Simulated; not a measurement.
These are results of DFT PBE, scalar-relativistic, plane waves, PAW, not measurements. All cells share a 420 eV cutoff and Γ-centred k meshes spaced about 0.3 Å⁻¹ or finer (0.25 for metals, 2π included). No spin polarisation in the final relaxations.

All energies are static (0 K, no zero-point motion). All come from trial cells, and lower structures may exist.

**Question.** Which of these relaxed structures of Sb7S is the lowest in energy?
A.

```cif
data_structure
_symmetry_space_group_name_H-M 'Pm-3m'
_symmetry_Int_Tables_number 221
_cell_length_a 6.1379
_cell_length_b 6.1379
_cell_length_c 6.1379
_cell_angle_alpha 90.000
_cell_angle_beta 90.000
_cell_angle_gamma 90.000
_cell_volume 231.23
loop_
_atom_site_label
_atom_site_type_symbol
_atom_site_symmetry_multiplicity
_atom_site_Wyckoff_symbol
_atom_site_fract_x
_atom_site_fract_y
_atom_site_fract_z
_atom_site_occupancy
Sb1 Sb 3 d 0.50000 0.00000 0.00000 1
Sb2 Sb 3 c 0.50000 0.00000 0.50000 1
Sb3 Sb 1 b 0.50000 0.50000 0.50000 1
S1 S 1 a 0.00000 0.00000 0.00000 1
```

B.

```cif
data_structure
_symmetry_space_group_name_H-M 'R-3m:H'
_symmetry_Int_Tables_number 166
_cell_length_a 8.6963
_cell_length_b 8.6963
_cell_length_c 22.3187
_cell_angle_alpha 90.000
_cell_angle_beta 90.000
_cell_angle_gamma 120.000
_cell_volume 1461.73
loop_
_atom_site_label
_atom_site_type_symbol
_atom_site_symmetry_multiplicity
_atom_site_Wyckoff_symbol
_atom_site_fract_x
_atom_site_fract_y
_atom_site_fract_z
_atom_site_occupancy
Sb1 Sb 18 h 0.67112 0.83556 0.95083 1
Sb2 Sb 18 h 0.49843 0.50157 0.88101 1
Sb3 Sb 6 c 0.66667 0.33333 0.94990 1
S1 S 6 c 0.00000 0.00000 0.90190 1
```

**Answer.** B. It has space group R-3m (No. 166); the next, A, with space group Pm-3m (No. 221), lies 50 meV/atom higher. Counting Sb atoms around S (those within 1.25 times the shortest such distance or 1.15 times the sum of covalent radii, 1.27 where that leaves under three; the shortest distance is added where it exceeds 1.18 times the sum of covalent radii), the lowest has S 3 and the next has S 6 from 3.1 Å. The lowest holds Sb–Sb nets (shortest 2.96 Å); in the next the shortest Sb–Sb distance is 3.07 Å, near bonding range too. Even the lowest lies +0.05 eV/atom against the elements.

These runs have no spin–orbit coupling, which can matter for Sb. Cells relaxed within their symmetry can be saddle points. Some candidate types were left out of the draw beforehand, so a known form may be missing.

Cost: 4 of the runs behind this (PBE cell relaxation; inputs of 8 to 16 atoms) took 43 s to 29 min of wall time each, on one thread of Intel Xeon at 2.5 GHz (Skylake/Cascade Lake). Launch command: `dft run input.yaml --threads 1 --pin off --max-ram 2560MiB --backend cpu --events-out ev --progress --plain --runs-dir out`. The hosts were shared with other jobs. The program was a development build.
